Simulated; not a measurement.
Method: DFT PBE, scalar-relativistic, plane waves, PAW. All cells share a 420 eV cutoff and Γ-centred k meshes spaced about 0.3 Å⁻¹ or finer (0.25 for metals, 2π included). No spin polarisation.

These are static total energies at zero pressure.

Two forms of Sn₂Sb₃Te₂ were relaxed alike.

A.

```
Sn Sb Te
1.0
     2.14733    1.23976   13.72308
    -2.14733    1.23976   13.72308
     0.00000   -2.47952   13.72308
Sn Sb Te
2 3 2
Direct
  0.57492 0.57492 0.57492
  0.42508 0.42508 0.42508
  0.00000 0.00000 0.00000
  0.71065 0.71065 0.71065
  0.28935 0.28935 0.28935
  0.86686 0.86686 0.86686
  0.13314 0.13314 0.13314
```

B.

```
Sn Sb Te
1.0
     2.16825    1.25184   13.39290
    -2.16825    1.25184   13.39290
     0.00000   -2.50368   13.39290
Sn Sb Te
2 3 2
Cartesian
  0.0000 0.0000 28.5912
  0.0000 0.0000 11.5875
  0.0000 0.0000 0.0000
  0.0000 0.0000 5.9036
  0.0000 0.0000 34.2751
  0.0000 0.0000 16.9759
  0.0000 0.0000 23.2028
```

Problem. Which placement of the atoms is lower in energy, and by how much?

Solution. B is lower, by 17 meV/atom. The two share one framework of sites and differ in which element sits where. A has space group R-3m (No. 166), 31.3 Å³/atom and no gap on its mesh; B has space group R-3m (No. 166), 31.2 Å³/atom and no gap. Counting Sb or Te atoms around Sn (for each partner element, those within 1.25 times its shortest distance or 1.15 times the sum of covalent radii, where it is the nearest in units of that sum or under 1.3), A and B both have Sn 6. B holds Sb–Sb nets (shortest 2.96 Å); in A the shortest Sb–Sb distance is 3.07 Å, near bonding range too. Both come from invented guesses.

The k mesh leaves some 4 meV/atom of noise in the energy of each metallic cell. No dispersion correction is applied, so the spacing and binding between layers, chains or molecules are poorly described (R-3m at 31.3 Å³/atom), and this can change margins and order among such cells. Spin–orbit coupling, which can matter for Sb and Te, is left out. In R-3m at 31.3 Å³/atom, R-3m at 31.2 Å³/atom an odd number of electrons in the primitive cell allows no gap without spin; a larger cell or a magnetic state could open one.

Cost: 8 of the runs behind this (PBE cell relaxation; inputs of 7 atoms) took 15 s to 5.5 min of wall time each (median 2.1 min), on 1 to 4 threads of AMD EPYC 7R43 (Zen 3) or AMD EPYC 9R45 (Zen 5). Launch command of the longest: `dft run input.yaml --threads 1 --pin off --max-ram 2560MiB --backend cpu --events-out ev --progress --plain --runs-dir out`. The hosts were shared with other jobs. The program was a development build.
